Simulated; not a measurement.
A 12-atom cell of Sr3CaF8 built on the fluorite structure (relaxed group Cmmm), relaxed with r2SCAN. Space group Cmmm (No. 65), orthorhombic; a = 8.057 Å, b = 11.422 Å, c = 4.036 Å in the conventional setting, 15.48 Å³ an atom. Sr is surrounded by 8 F at 2.48–2.51 Å; F is surrounded by 2 Ca at 2.43 Å and 2 Sr at 2.51 Å; F is surrounded by 4 Sr at 2.46–2.48 Å; Sr is surrounded by 8 F at 2.46–2.51 Å; F is surrounded by 1 Ca at 2.39 Å and 3 Sr at 2.49–2.51 Å; Ca is surrounded by 8 F at 2.39–2.43 Å.

```xyz
12
Lattice="4.0284 -5.7108 0.0000 4.0284 5.7108 0.0000 0.0000 0.0000 4.0363" Properties=species:S:1:pos:R:3 pbc="T T T"
Sr    0.0000    0.0000    0.0000
F     4.0284    1.3522    2.0182
F     4.0284    4.2760    2.0182
Sr    2.0142   -2.8554    2.0182
F     5.9712   -1.3920    0.0000
F     5.9712    1.3920    0.0000
Sr    2.0142    2.8554    2.0182
F     2.0855   -1.3920    0.0000
F     2.0855    1.3920    0.0000
Ca    4.0284    0.0000    0.0000
F     4.0284   -4.2760    2.0182
F     4.0284   -1.3522    2.0182
```

4 runs of a PAW code on this cell differ in the functional (and in the settings that go with it). Levels are in eV from each run's valence top; v1 is the last filled band, c1 the first empty one.

Run A, mean stress +2.6 GPa (compression positive):

| point | v4 | v3 | v2 | v1 | c1 | c2 |
| --- | --- | --- | --- | --- | --- | --- |
| Γ | -0.22 | -0.19 | -0.19 | 0.00 | 6.90 | 8.09 |
| Y | -0.24 | -0.17 | -0.16 | -0.08 | 8.25 | 8.56 |
| C₀ | -0.27 | -0.21 | -0.17 | -0.09 | 8.36 | 8.40 |
| Z | -0.23 | -0.12 | -0.10 | -0.06 | 8.30 | 8.45 |
| A₀ | -0.32 | -0.26 | -0.14 | -0.06 | 8.01 | 8.29 |
| T | -0.33 | -0.30 | -0.06 | -0.01 | 7.91 | 8.21 |

Run B, mean stress +0.7 GPa (compression positive):

| point | v4 | v3 | v2 | v1 | c1 | c2 |
| --- | --- | --- | --- | --- | --- | --- |
| Γ | -0.23 | -0.20 | -0.19 | 0.00 | 9.71 | 11.01 |
| Y | -0.25 | -0.17 | -0.17 | -0.08 | 11.09 | 11.49 |
| C₀ | -0.28 | -0.22 | -0.18 | -0.09 | 11.20 | 11.31 |
| Z | -0.24 | -0.14 | -0.10 | -0.05 | 11.17 | 11.46 |
| A₀ | -0.33 | -0.27 | -0.14 | -0.07 | 10.90 | 11.26 |
| T | -0.34 | -0.31 | -0.06 | -0.02 | 10.79 | 11.18 |

Run C, mean stress 0.0 GPa (compression positive):

| point | v4 | v3 | v2 | v1 | c1 | c2 |
| --- | --- | --- | --- | --- | --- | --- |
| Γ | -0.23 | -0.20 | -0.19 | 0.00 | 7.52 | 8.64 |
| Y | -0.24 | -0.17 | -0.16 | -0.08 | 8.79 | 9.14 |
| C₀ | -0.27 | -0.21 | -0.17 | -0.09 | 8.90 | 8.97 |
| Z | -0.22 | -0.13 | -0.11 | -0.05 | 8.81 | 9.03 |
| A₀ | -0.31 | -0.26 | -0.14 | -0.06 | 8.53 | 8.86 |
| T | -0.32 | -0.29 | -0.06 | -0.01 | 8.43 | 8.77 |

Run D, mean stress +0.9 GPa (compression positive):

| point | v4 | v3 | v2 | v1 | c1 | c2 |
| --- | --- | --- | --- | --- | --- | --- |
| Γ | -0.23 | -0.20 | -0.19 | 0.00 | 8.94 | 10.22 |
| Y | -0.25 | -0.17 | -0.17 | -0.08 | 10.30 | 10.70 |
| C₀ | -0.28 | -0.22 | -0.18 | -0.09 | 10.42 | 10.53 |
| Z | -0.24 | -0.14 | -0.10 | -0.05 | 10.38 | 10.67 |
| A₀ | -0.33 | -0.26 | -0.14 | -0.07 | 10.11 | 10.47 |
| T | -0.34 | -0.30 | -0.06 | -0.02 | 10.00 | 10.38 |

Question: Match the runs to PBE, r2SCAN, HSE06, PBE0.

Answer: A is PBE, B is PBE0, C is r2SCAN, D is HSE06. In order of the gap: PBE 6.90, r2SCAN 7.52, HSE06 8.94, PBE0 9.71 eV. The stress vanishes for r2SCAN, which relaxed the cell.

Values at 0 K without nuclear motion; spin polarisation is off, and the phase may be a hypothetical one.

The program warns that its thresholds are loose for a hybrid's stress.

The meshes of the hybrids are coarse, so their gaps aren't converged to the digits shown.

Wall-clock times with 12 atoms in the input: r2SCAN single point, 11 s; PBE band structure, 18 s; PBE relaxation, 19 s; r2SCAN relaxation, 26 s; HSE06 single point, 32 s; PBE0 single point, 50 s. They ran on one NVIDIA H100 GPU, with 2 threads of AMD EPYC 7R13 (Zen 3). The times give a sense of scale, and aren't a controlled comparison. The hosts were shared with other jobs. The program was a development build.
